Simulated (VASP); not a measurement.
# HCl (a cell with a defect) in VASP: notebook

One crystal, HCl (a cell with a defect), is run at these levels: PBE; tasks: single point.

Everything below comes from runs of VASP 6.6.1. Logs are shortened: lines on timing, memory, paths and dates and some standing lists are left out, and cuts for length are marked.

### 1 Starting point

The cell holds a defect, 8 atoms: a = 6.591 Å, b = 6.587 Å, c = 3.803 Å, α = 90.02°, β = 90.03°, γ = 70.50°.

The cell was built by a generator and needn't be a form met in nature.

### 2 Single point, PBE

INCAR

```
PREC = Accurate
ENCUT = 520
EDIFF = 1E-6
ISMEAR = 0
SIGMA = 0.02
LREAL = F
LASPH = T
NELM = 100
ALGO = Normal
ISIF = 2
LWAVE = F
LCHARG = T
GGA = PE
LELF = T
LVHAR = T
NBANDS = 26
```

KPOINTS

```
regular mesh
0
Gamma
  3 3 5
```

POSCAR

```
HCl
1.0
   -2.6918630000      2.6892000000      5.3821080000
    2.6868600000     -2.6888760000      5.3794440000
    2.6894950000      2.6891720000     -0.0011700000
H Cl
4 4
Direct
    0.9658150000      0.9977080000      0.0560410000
    0.0397540000      0.4601190000      0.4932720000
    0.4607780000      0.0144800000      0.4697820000
    0.2430670000      0.1823140000      0.9597920000
    0.4801850000      0.5283570000      0.0674910000
    0.2371990000      0.6815930000      0.3998700000
    0.7809320000      0.2580880000      0.4841180000
    0.7389600000      0.7816870000      0.8846610000
```

Potentials or basis: VASP PAW PBE potentials, release 64 (H, Cl).

Command:

```
cat potpaw_PBE.64/H/POTCAR potpaw_PBE.64/Cl/POTCAR > POTCAR
mpirun -np 1 vasp_std > vasp.out
```

OUTCAR:

```text
PREC = Accurate
   ENCUT = 520
   EDIFF = 1E-6
   ISMEAR = 0
   LREAL = F
   LASPH = T
   NELM = 100
   ISIF = 2
   GGA = PE

 ion  position               nearest neighbor table
   1  0.966  0.998  0.056-
   2  0.040  0.460  0.493-
   3  0.461  0.014  0.470-
   4  0.243  0.182  0.960-
   5  0.480  0.528  0.067-   6 2.03
   6  0.237  0.682  0.400-   5 2.03
   7  0.781  0.258  0.484-
   8  0.739  0.782  0.885-

  LATTYP: Found a triclinic cell.
 ALAT       =     6.5912828474
 B/A-ratio  =     1.1539796081
 C/A-ratio  =     0.5770184931
 COS(alpha) =     0.0001203078
 COS(beta)  =     0.0005715444
 COS(gamma) =     0.5775614747

  Lattice vectors:

 A1 = (  -2.6918630000,   2.6892000000,   5.3821080000)
 A2 = (  -5.3787230000,   5.3780760000,   0.0026640000)
 A3 = (  -2.6894950000,  -2.6891720000,   0.0011700000)

Analysis of symmetry for initial positions (statically):
=====================================================================
 Subroutine PRICEL returns:
 Original cell was already a primitive cell.

 Routine SETGRP: Setting up the symmetry group for a
 triclinic supercell.

 Subroutine GETGRP returns: Found  1 space group operations
 (whereof  1 operations were pure point group operations)
 out of a pool of  2 trial point group operations.

The static configuration has the point symmetry C_1 .

Analysis of symmetry for dynamics (positions and initial velocities):
=====================================================================
 Subroutine PRICEL returns:
 Original cell was already a primitive cell.

 Routine SETGRP: Setting up the symmetry group for a
 triclinic supercell.

 Subroutine GETGRP returns: Found  1 space group operations
 (whereof  1 operations were pure point group operations)
 out of a pool of  2 trial point group operations.

The dynamic configuration has the point symmetry C_1 .

 Subroutine INISYM returns: Found  1 space group operations
 (whereof  1 operations are pure point group operations),
 and found     1 'primitive' translations

----------------------------------------------------------------------------------------

                                     Primitive cell

  volume of cell :     155.6584

  direct lattice vectors                    reciprocal lattice vectors
    -2.691863000  2.689200000  5.382108000    -0.092915674  0.092967243  0.092877405
     2.686860000 -2.688876000  5.379444000     0.093002122 -0.092972844  0.092969435
     2.689495000  2.689172000 -0.001170000     0.185908527  0.185930852  0.000080830

  length of vectors
     6.591282847  6.586933167  3.803292096     0.160942360  0.161048627  0.262930159

  position of ions in fractional coordinates (direct lattice)
     0.965815000  0.997708000  0.056041000
     0.039754000  0.460119000  0.493272000
     0.460778000  0.014480000  0.469782000
     0.243067000  0.182314000  0.959792000
     0.480185000  0.528357000  0.067491000
     0.237199000  0.681593000  0.399870000
     0.780932000  0.258088000  0.484118000
     0.738960000  0.781687000  0.884661000

  ion indices of the primitive-cell ions
   primitive index   ion index
                 1           1
                 2           2
                 3           3
                 4           4
                 5           5
                 6           6
                 7           7
                 8           8

----------------------------------------------------------------------------------------

 KPOINTS: regular mesh

Automatic generation of k-mesh.
 Grid dimensions read from file:
 generate k-points for:    3    3    5

 Generating k-lattice:

  Cartesian coordinates                     Fractional coordinates (reciprocal lattice)
    -0.030971891  0.030989081  0.030959135     0.333333333 -0.000000000  0.000000000
     0.031000707 -0.030990948  0.030989812    -0.000000000  0.333333333  0.000000000
     0.037181705  0.037186170  0.000016166    -0.000000000  0.000000000  0.200000000

  Length of vectors
     0.053647453  0.053682876  0.052586032

  Shift w.r.t. Gamma in fractional coordinates (k-lattice)
     0.000000000  0.000000000  0.000000000

 Subroutine IBZKPT returns following result:
 ===========================================

 Found     23 irreducible k-points:

 Following reciprocal coordinates:
            Coordinates               Weight
  0.000000  0.000000  0.000000      1.000000
  0.333333  0.000000  0.000000      2.000000
  0.000000  0.333333 -0.000000      2.000000
  0.333333  0.333333  0.000000      2.000000
 -0.333333  0.333333 -0.000000      2.000000
  0.000000 -0.000000  0.200000      2.000000
[... 15 lines left out ...]
  0.333333 -0.333333  0.400000      2.000000
 -0.333333 -0.333333  0.400000      2.000000
   k-points           NKPTS =     23   k-points in BZ     NKDIM =     23   number of bands    NBANDS=     26
   number of dos      NEDOS =    301   number of ions     NIONS =      8
   total plane-waves  NPLWV =  70000
   dimension x,y,z NGX =    50 NGY =   50 NGZ =   28
   dimension x,y,z NGXF=   100 NGYF=  100 NGZF=   56
   ions per type =               4   4
   NGX,Y,Z   is equivalent  to a cutoff of  12.61, 12.62, 12.24 a.u.
   NGXF,Y,Z  is equivalent  to a cutoff of  25.22, 25.24, 24.48 a.u.
 SYSTEM =  unknown system
   PREC   = accura    normal or accurate (medium, high low for compatibility)
   ISTART =      0    job   : 0-new  1-cont  2-samecut
   ICHARG =      2    charge: 1-file 2-atom 10-const
   ISPIN  =      1    spin polarized calculation?
   LNONCOLLINEAR =      F non collinear calculations
   LSORBIT =      F    spin-orbit coupling
   LASPH  =      T    aspherical Exc in radial PAW
   ENCUT  =  520.0 eV  38.22 Ry    6.18 a.u.  12.26 12.25  7.07*2*pi/ulx,y,z
   NELM   =    100;   NELMIN=  2; NELMDL= -5     # of ELM steps
   EDIFF  = 0.1E-05   stopping-criterion for ELM
   LREAL  =      F    real-space projection
   EDIFFG = 0.1E-04   stopping-criterion for IOM
   NSW    =      0    number of steps for IOM
   IBRION =     -1    ionic relax: 0-MD 1-quasi-New 2-CG
   NFREE  =      0    steps in history (QN), initial steepest desc. (CG)
   ISIF   =      2    stress and relaxation
   ISYM   =      2    0-nonsym 1-usesym 2-fastsym
   POTIM  = 0.5000    time-step for ionic-motion
   TEBEG  =    0.0;   TEEND  =   0.0 temperature during run
   PSTRESS=    0.0 pullay stress
   NELECT =      32.0000    total number of electrons
   NUPDOWN=      -1.0000    fix difference up-down
   EMIN   =  10.00;   EMAX   =-10.00  energy-range for DOS
   EFERMI =   0.00;   METHOD = LEGACY
   ISMEAR =     0;   SIGMA  =   0.02  broadening in eV -4-tet -1-fermi 0-gaus
   EFERMI_NEDOS =   21; number of points for ismear=-14 and -15
   IALGO  =     38    algorithm
   IMIX   =      4    mixing-type and parameters
     AMIX     =   0.40;   BMIX     =  1.00
     AMIX_MAG =   1.60;   BMIX_MAG =  1.00
  volume/ion in A,a.u.               =      19.46       131.30
  Fermi-wavevector in a.u.,A,eV,Ry     =   0.966201  1.825854 12.701632  0.933544
  Thomas-Fermi vector in A             =   2.095982
   LORBIT       =      0    0 simple, 1 ext, 2 COOP (PROOUT), +10 PAW based schemes
   GGA     = PE    functional components
   LHFCALC =     F    Hartree Fock is set to
   AEXX    =    0.0000 exact exchange contribution
   IVDW    =     0    specifies the selected vdW correction
   LEPSILON=     F    determine dielectric tensor
   LRPA    =     F    only Hartree local field effects (RPA)
 non-spin polarized calculation
 Gauss-broadening in eV      SIGMA  =   0.02
  energy-cutoff  :      520.00
  volume of cell :      155.66
 maximum number of plane-waves:      4226
 NGX is ok and might be reduce to    50
   NGX = 25   NGY = 25   NGZ = 15

 number of electron      31.9999996 magnetization

 Free energy of the ion-electron system (eV)
  ---------------------------------------------------
  ext. energy  EPLUGINS =         0.00000000
  ---------------------------------------------------
  free energy    TOTEN  =       -10.97668035 eV

  energy without entropy =      -10.97668035  energy(sigma->0) =      -10.97668035

 E-fermi :  -0.6604     XC(G=0):  -7.6500

 val. band max:       -0.7918764272   @ k =   0.0000   0.3333   0.4000
 cond. band min:      -0.4930744409   @ k =   0.3333  -0.3333   0.4000
 fundamental gap:      0.2988019863
 Fermi energy:        -0.6603507700

 k-point     1 :       0.0000    0.0000    0.0000
  band No.  band energies     occupation
      1     -18.8854      2.00000
      2     -15.0410      2.00000
      3     -14.2184      2.00000
      4     -14.1916      2.00000
      5      -7.1964      2.00000
      6      -5.8610      2.00000
[... 18 lines left out ...]
     25       8.7730      0.00000
     26       9.4180      0.00000

 k-point     2 :       0.3333    0.0000    0.0000
  band No.  band energies     occupation
      1     -18.8811      2.00000
      2     -15.1220      2.00000
      3     -14.2305      2.00000
      4     -14.0833      2.00000
      5      -7.2861      2.00000
      6      -5.8922      2.00000
[... 18 lines left out ...]
     25       8.6032      0.00000
     26       8.9308      0.00000

 k-point     3 :       0.0000    0.3333   -0.0000
  band No.  band energies     occupation
      1     -18.8838      2.00000
      2     -15.0505      2.00000
      3     -14.3116      2.00000
      4     -14.0881      2.00000
      5      -7.2306      2.00000
      6      -5.9301      2.00000
[... 18 lines left out ...]
     25       8.9914      0.00000
     26       9.1204      0.00000

 k-point     4 :       0.3333    0.3333    0.0000
  band No.  band energies     occupation
      1     -18.8818      2.00000
      2     -15.0598      2.00000
      3     -14.3764      2.00000
      4     -14.0121      2.00000
      5      -7.2364      2.00000
      6      -5.9630      2.00000
[... 18 lines left out ...]
     25       8.8308      0.00000
     26       9.3148      0.00000

 k-point     5 :      -0.3333    0.3333   -0.0000
  band No.  band energies     occupation
      1     -18.8807      2.00000
      2     -15.0966      2.00000
      3     -14.3315      2.00000
      4     -14.0134      2.00000
      5      -7.2802      2.00000
      6      -5.9564      2.00000
[... 18 lines left out ...]
     25       8.8126      0.00000
     26       9.3040      0.00000

 k-point     6 :       0.0000   -0.0000    0.2000
  band No.  band energies     occupation
      1     -18.7887      2.00000
      2     -15.0283      2.00000
      3     -14.3130      2.00000
      4     -14.1290      2.00000
      5      -7.3253      2.00000
      6      -5.7352      2.00000
[... 398 lines left out ...]
 k-point    20 :      -0.3333    0.3333    0.4000
  band No.  band energies     occupation
      1     -18.6142      2.00000
      2     -15.0862      2.00000
      3     -14.3651      2.00000
      4     -14.0735      2.00000
      5      -7.4277      2.00000
      6      -6.1689      2.00000
[... 18 lines left out ...]
     25       8.0130      0.00000
     26       8.9087      0.00000

 k-point    21 :       0.0000   -0.3333    0.4000
  band No.  band energies     occupation
      1     -18.6156      2.00000
      2     -15.0679      2.00000
      3     -14.3991      2.00000
      4     -14.0564      2.00000
      5      -7.4253      2.00000
      6      -6.1335      2.00000
[... 18 lines left out ...]
     25       8.6428      0.00000
     26       8.9921      0.00000

 k-point    22 :       0.3333   -0.3333    0.4000
  band No.  band energies     occupation
      1     -18.6148      2.00000
      2     -15.0688      2.00000
      3     -14.3873      2.00000
      4     -14.0717      2.00000
      5      -7.4133      2.00000
      6      -6.1902      2.00000
[... 18 lines left out ...]
     25       8.2075      0.00000
     26       8.8050      0.00000

 k-point    23 :      -0.3333   -0.3333    0.4000
  band No.  band energies     occupation
      1     -18.6148      2.00000
      2     -15.0717      2.00000
      3     -14.3990      2.00000
      4     -14.0525      2.00000
      5      -7.4404      2.00000
      6      -6.2113      2.00000
[... 18 lines left out ...]
     25       8.6330      0.00000
     26       8.8122      0.00000

------------------------ aborting loop because EDIFF is reached ----------------------------------------

  FORCE on cell =-STRESS in cart. coord.  units (eV):
  Direction    XX          YY          ZZ          XY          YZ          ZX
  --------------------------------------------------------------------------------------
  -------------------------------------------------------------------------------------
  Total       -5.8212167      0.2845470     -5.4615349     -0.1131418     -0.3180074     -0.4761256
  in kB      -59.9172426      2.9288155    -56.2150710     -1.1645582     -3.2732205     -4.9007166
  external PRESSURE =     -37.7344994 kB  Pullay stress =       0.0000000 kB

 VOLUME and BASIS-vectors are now :
 -----------------------------------------------------------------------------
  energy-cutoff  :      520.00
  volume of cell :      155.66
      direct lattice vectors                 reciprocal lattice vectors
    -2.691863000  2.689200000  5.382108000    -0.092915674  0.092967243  0.092877405
     2.686860000 -2.688876000  5.379444000     0.093002122 -0.092972844  0.092969435
     2.689495000  2.689172000 -0.001170000     0.185908527  0.185930852  0.000080830

 POSITION                                       TOTAL-FORCE (eV/Angst)
 -----------------------------------------------------------------------------------
      0.23158      0.06526     10.56517         0.730200     -0.514451     -0.682516
      2.45592      0.19620      2.68857         0.188556     -0.039986     -0.345350
      0.06203      2.46351      2.55730         0.335591      0.181353      0.073306
      2.41690      2.74448      2.28784        -0.292778      0.323521      0.013516
      0.30855      0.05212      5.42660         0.699222     -0.559356     -0.587691
      2.26829     -0.11952      4.94275        -0.263512     -0.790079     -0.924238
     -0.10668      2.70799      5.59086        -1.177999      1.824554      0.962789
      2.49040      2.26436      8.18117        -0.219281     -0.425558      1.490183
 -----------------------------------------------------------------------------------
    total drift:                               -0.000045      0.000166     -0.000125

  FREE ENERGIE OF THE ION-ELECTRON SYSTEM (eV)
  ---------------------------------------------------
  free  energy   TOTEN  =       -10.9766803463 eV

  energy  without entropy=      -10.9766803463  energy(sigma->0) =      -10.97668035
```

Wall time 74 s (1 thread of Intel Xeon Platinum 8375C at 2.90GHz (Ice Lake), shared host); peak memory 0.26 GiB.

What came out:

* Free energy: -10.9767 eV
* Pressure: -3.8 GPa
* Largest force: 2.376 eV/Å
* Band gap on the k mesh: 0.30 eV, indirect (least direct gap 0.33 eV)

Forces on the atoms (eV/Å):
```
H    0.730 -0.514 -0.683
H    0.189 -0.040 -0.345
H    0.336  0.181  0.073
H   -0.293  0.324  0.014
Cl   0.699 -0.559 -0.588
Cl  -0.264 -0.790 -0.924
Cl  -1.178  1.825  0.963
Cl  -0.219 -0.426  1.490
```

Levels at points of the mesh, in eV from the valence-band top:
```csv
k point,band 13,band 14,band 15,band 16,band 17,band 18,band 19,band 20
"(0.00, 0.00, 0.00)",-1.04,-0.83,-0.75,-0.49,0.71,1.15,1.31,1.76
```

### 3 Single point, PBE

INCAR

```
PREC = Accurate ; ENCUT = 520
EDIFF = 1E-6 ; ISMEAR = -1
SIGMA = 0.3 ; LREAL = F
LASPH = T ; NELM = 60
ALGO = Normal ; ISIF = 2
LWAVE = F ; LCHARG = F
GGA = PE ; NBANDS = 26
```

KPOINTS is that of step 2.

POSCAR is that of step 2.

Potentials or basis: VASP PAW PBE potentials, release 64 (H, Cl).

Command:

```
cat potpaw_PBE.64/H/POTCAR potpaw_PBE.64/Cl/POTCAR > POTCAR
mpirun -np 1 vasp_std > vasp.out
```

Wall time 75 s (1 thread of Intel Xeon Platinum 8375C at 2.90GHz (Ice Lake), shared host); peak memory 0.27 GiB.

It converged, with:

| Quantity | Value |
| --- | --- |
| Free energy | -11.4217 eV |
| Pressure | -3.0 GPa |
| Largest force | 1.922 eV/Å |
| Band gap on the k mesh | 0.35 eV, direct |

Forces in eV/Å, atoms in the order of the input:
```
H    0.653 -0.419 -0.549
H    0.174 -0.006 -0.274
H    0.282  0.247  0.058
H   -0.291  0.214 -0.044
Cl   0.215 -0.345 -0.452
Cl   0.092 -0.706 -0.857
Cl  -1.005  1.454  0.755
Cl  -0.120 -0.439  1.363
```

Stress tensor (GPa, compression positive):
```
-4.60 -0.05 -0.61
-0.05  0.28 -0.35
-0.61 -0.35 -4.80
```

Levels at points of the mesh, in eV from the valence-band top:
| k point | band 14 | band 15 | band 16 | band 17 | band 18 | band 19 |
| --- | --- | --- | --- | --- | --- | --- |
| (0.00, 0.00, 0.00) | -0.86 | -0.78 | -0.56 | 0.79 | 1.26 | 1.35 |

As with any semilocal functional, this PBE gap is likely too small.

### 4 Single point, PBE

INCAR

```
SYSTEM = HCl
ALGO = Normal
EDIFF = 1E-6
ENCUT = 520
GGA = PE
ISIF = 2
ISMEAR = 0
LASPH = .True.
LCHARG = .True.
LELF = .True.
LREAL = .False.
LVHAR = .True.
LWAVE = .False.
NBANDS = 26
NELM = 100
PREC = Accurate
SIGMA = 0.02
```

KPOINTS

```
k-points
0
Gamma
  3 3 5
  0 0 0
```

POSCAR is that of step 3.

Command:

```
cat potpaw_PBE.64/H/POTCAR potpaw_PBE.64/Cl/POTCAR > POTCAR
mpirun -np 1 vasp_std > vasp.out
```

It took 76 s on 1 thread of Intel Xeon Platinum 8375C at 2.90GHz (Ice Lake), shared host; peak memory 0.26 GiB.

The run converged. Its results:

```yaml
Free_energy: -10.9767 eV
Pressure: -3.8 GPa
Largest_force: 2.376 eV/Å
Band_gap_on_the_k_mesh: 0.30 eV, indirect (least direct gap 0.33 eV)
```

Forces on the atoms (eV/Å):
```
H    0.730 -0.514 -0.683
H    0.189 -0.040 -0.345
H    0.336  0.181  0.073
H   -0.293  0.324  0.014
Cl   0.699 -0.559 -0.588
Cl  -0.264 -0.790 -0.924
Cl  -1.178  1.825  0.963
Cl  -0.219 -0.426  1.490
```

Stress tensor (GPa, compression positive):
```
-5.99 -0.12 -0.49
-0.12  0.29 -0.33
-0.49 -0.33 -5.62
```

Levels at points of the mesh, in eV from the valence-band top:
| k point | band 13 | band 14 | band 15 | band 16 | band 17 | band 18 | band 19 | band 20 |
| --- | --- | --- | --- | --- | --- | --- | --- | --- |
| (0.00, 0.00, 0.00) | -1.04 | -0.83 | -0.75 | -0.49 | 0.71 | 1.15 | 1.31 | 1.76 |

(Continued in part 2 of 2.)
